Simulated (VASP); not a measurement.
# CuF in VASP 6.6.1, single-point calculation

INCAR

```
ISMEAR = -1
LREAL = .FALSE.
EDIFF = 1E-7
LASPH = .TRUE.
LWAVE = .FALSE.
PREC = Accurate
IBRION = -1
SIGMA = 0.02
NELM = 120
LCHARG = .FALSE.
ENCUT = 520
ALGO = VeryFast
GGA = PE
ISIF = 2
NBANDS = 16
NSW = 0
```

KPOINTS

```
KPOINTS created by Atomic Simulation Environment
0
Gamma
10 10 10
0 0 0
```

POSCAR

```
Cu F
 1.0000000000000000
     0.0000000000000000    2.3779736561000000    2.3779736561000000
     2.3779736561000000    0.0000000000000000    2.3779736561000000
     2.3779736561000000    2.3779736561000000    0.0000000000000000
 Cu  F
   1   1
Cartesian
  0.0000000000000000  0.0000000000000000  0.0000000000000000
  1.1889868280500000  1.1889868280500000  1.1889868280500000
```

The recommended PBE PAW datasets give the neutral cell 18 valence electrons.

Command

```
mpirun -np 1 vasp_std
```

OSZICAR

```
N       E                     dE             d eps       ncg     rms          rms(c)
RMM:   1     0.169479270550E+03    0.16948E+03   -0.64192E+03   752   0.137E+03
RMM:   2     0.346377260194E+02   -0.13484E+03   -0.13952E+03   752   0.266E+02
RMM:   3     0.680900225597E+01   -0.27829E+02   -0.17763E+02   752   0.150E+02
RMM:   4    -0.316113066045E+01   -0.99701E+01   -0.47055E+01   752   0.927E+01
RMM:   5    -0.626716562902E+01   -0.31060E+01   -0.18039E+01   752   0.536E+01
RMM:   6    -0.732933868711E+01   -0.10622E+01   -0.61676E+00   752   0.309E+01
RMM:   7    -0.768121031550E+01   -0.35187E+00   -0.22816E+00   752   0.192E+01
RMM:   8    -0.780198627277E+01   -0.12078E+00   -0.76393E-01   752   0.112E+01
RMM:   9    -0.786261650224E+01   -0.60630E-01   -0.45962E-01  2207   0.686E+00
RMM:  10    -0.786723431216E+01   -0.46178E-02   -0.37876E-02  2406   0.166E+00
...
RMM:  17    -0.710142606214E+01    0.56651E-04   -0.39495E-03  2007   0.801E-01    0.116E-01
RMM:  18    -0.710133933157E+01    0.86731E-04   -0.10370E-03  2006   0.480E-01    0.259E-02
RMM:  19    -0.710136948092E+01   -0.30149E-04   -0.29009E-04  2041   0.175E-01    0.291E-02
RMM:  20    -0.710136632888E+01    0.31520E-05   -0.13379E-04  1956   0.167E-01    0.132E-02
RMM:  21    -0.710136861392E+01   -0.22850E-05   -0.47324E-05  2037   0.676E-02    0.256E-03
RMM:  22    -0.710136952402E+01   -0.91009E-06   -0.99250E-06  1887   0.250E-02    0.212E-03
RMM:  23    -0.710136957232E+01   -0.48301E-07   -0.10758E-06  1659   0.109E-02    0.229E-03
RMM:  24    -0.710136971443E+01   -0.14211E-06   -0.34009E-07  1436   0.731E-03    0.363E-03
RMM:  25    -0.710136966642E+01    0.48015E-07   -0.11171E-07  1233   0.380E-03
   1 F= -.71013697E+01 E0= -.71000667E+01  d E =-.260586E-02
```

From OUTCAR

```
k-points           NKPTS =     47   k-points in BZ     NKDIM =     47   number of bands    NBANDS=     16

   NELECT =      18.0000    total number of electrons

   dimension x,y,z NGX =    28 NGY =   28 NGZ =   28
   dimension x,y,z NGXF=    56 NGYF=   56 NGZF=   56

  energy-cutoff  :      520.00
  volume of cell :       26.89
      direct lattice vectors                 reciprocal lattice vectors
     0.000000000  2.377973656  2.377973656    -0.210263053  0.210263053  0.210263053
     2.377973656  0.000000000  2.377973656     0.210263053 -0.210263053  0.210263053
     2.377973656  2.377973656  0.000000000     0.210263053  0.210263053 -0.210263053

 k-points in reciprocal lattice and weights: KPOINTS created by Atomic Simulation Env
   0.00000000  0.00000000  0.00000000       0.001
   0.10000000  0.00000000  0.00000000       0.008
   0.20000000  0.00000000  0.00000000       0.008
   0.30000000  0.00000000  0.00000000       0.008
   0.40000000  0.00000000  0.00000000       0.008
   0.50000000  0.00000000  0.00000000       0.004
   0.10000000  0.10000000  0.00000000       0.006
   0.20000000  0.10000000  0.00000000       0.024
   ...

 E-fermi :   3.2617

 k-point     1 :       0.0000    0.0000    0.0000
  band No.  band energies     occupation
      1     -21.5455      2.00000
      2      -3.1156      2.00000
      3      -3.1156      2.00000
      4      -3.1156      2.00000
      5       1.6886      2.00000
      6       2.3278      2.00000
      7       2.3278      2.00000
      8       3.2699      0.79756
      9       3.2699      0.79753
     10       3.2699      0.79753
     11      16.1603      0.00000
     12      16.1603      0.00000
     13      16.1603      0.00000
     14      21.9703      0.00000
     15      22.1516      0.00000
     16      22.1519      0.00000

 k-point     2 :       0.1000    0.0000    0.0000
  band No.  band energies     occupation
      1     -21.5285      2.00000
      2      -3.2727      2.00000
      3      -3.1098      2.00000
      4      -3.1098      2.00000
      5       2.0370      2.00000
      6       2.3171      2.00000
      7       2.3171      2.00000
      8       3.2112      1.85188
      9       3.2570      1.11679
     10       3.2570      1.11676
     11      15.1067      0.00000
     12      16.1798      0.00000
     13      16.1798      0.00000
     14      21.0592      0.00000
     15      74.7312      0.00000
     16      75.6288      0.00000

 k-point     3 :       0.2000    0.0000    0.0000
  band No.  band energies     occupation
      1     -21.4834      2.00000
      2      -3.6077      2.00000
      3      -3.0958      2.00000
      4      -3.0958      2.00000
      5       2.3033      2.00000
      6       2.3033      2.00000
      7       2.6642      2.00000
      8       3.2109      1.85431
      9       3.2109      1.85430
     10       3.3260      0.07717
     11      13.1067      0.00000
     12      16.1606      0.00000
     13      16.1606      0.00000
     14      20.0375      0.00000
     15      21.2206      0.00000
     16      61.5815      0.00000

 ...

  Total        0.9234276      0.9234276      0.9234276      0.0000000      0.0000000     -0.0000000
  in kB       55.0126193     55.0126193     55.0126193      0.0000000      0.0000000     -0.0000000
  external PRESSURE =      55.0126193 kB  Pullay stress =       0.0000000 kB

 POSITION                                       TOTAL-FORCE (eV/Angst)
 -----------------------------------------------------------------------------------
      0.00000      0.00000      0.00000         0.000000     -0.000000      0.000000
      1.18899      1.18899      1.18899        -0.000000      0.000000     -0.000000
 -----------------------------------------------------------------------------------
    total drift:                               -0.000000     -0.000000     -0.000000

  FREE ENERGIE OF THE ION-ELECTRON SYSTEM (eV)
  ---------------------------------------------------
  free  energy   TOTEN  =        -7.1013696664 eV

  energy  without entropy=       -7.0987638080  energy(sigma->0) =       -7.10006674
```

It converged. Results: gap between bands v and c on the k mesh -0.04 eV (bands overlap: a metal); least direct gap on the k mesh 0.00 eV; pressure 5.5 GPa. Band v is the last that the valence electrons fill when counted band by band, and c is the next.

On sound settings PBE gives a gap of -0.04 eV on its mesh and a pressure of 5.7 GPa for the intended cell.

The run took about 20 s on one core of a shared host (Intel Xeon 6975P-C) and held 0.16 GiB at most.
